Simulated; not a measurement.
System: LaGeRh (dumbbells prototype, strained and with displaced atoms), 3 atoms in the cell.

Level of theory: PBE with spin–orbit coupling, all-electron LAPW, point nucleus.

k-mesh 2×2×2 shifted by (0.5, 0.5, 0.5) steps; Fermi–Dirac smearing of 0.15 eV.

```xyz
3
Lattice="-3.5984 -0.1241 3.4243 -0.0284 3.2732 3.2719 -3.4871 3.3144 -0.0128" Properties=species:S:1:pos:R:3 pbc="T T T"
La   -2.7927    0.8357    3.4028
Rh   -5.8508    3.2377    6.0703
Ge   -7.1833    4.7856    7.0818
```

(1) What pressure does the calculation give?

(2) Which atom feels the largest force? Give all forces.

Answers

(1) The pressure is 3.91 GPa, so at these settings the cell is compressed and would expand.

(2) Rh2, 1.972 eV/Å.

| atom | Fx (eV/Å) | Fy (eV/Å) | Fz (eV/Å) |
| --- | --- | --- | --- |
| La1 | -1.353 | 0.777 | -0.408 |
| Rh2 | 1.571 | -1.114 | -0.424 |
| Ge3 | -0.218 | 0.338 | 0.831 |

The k-mesh is coarse, so these values belong to this mesh and can lie far from the converged ones. The elements were drawn onto a prototype; most such cells aren't known phases.
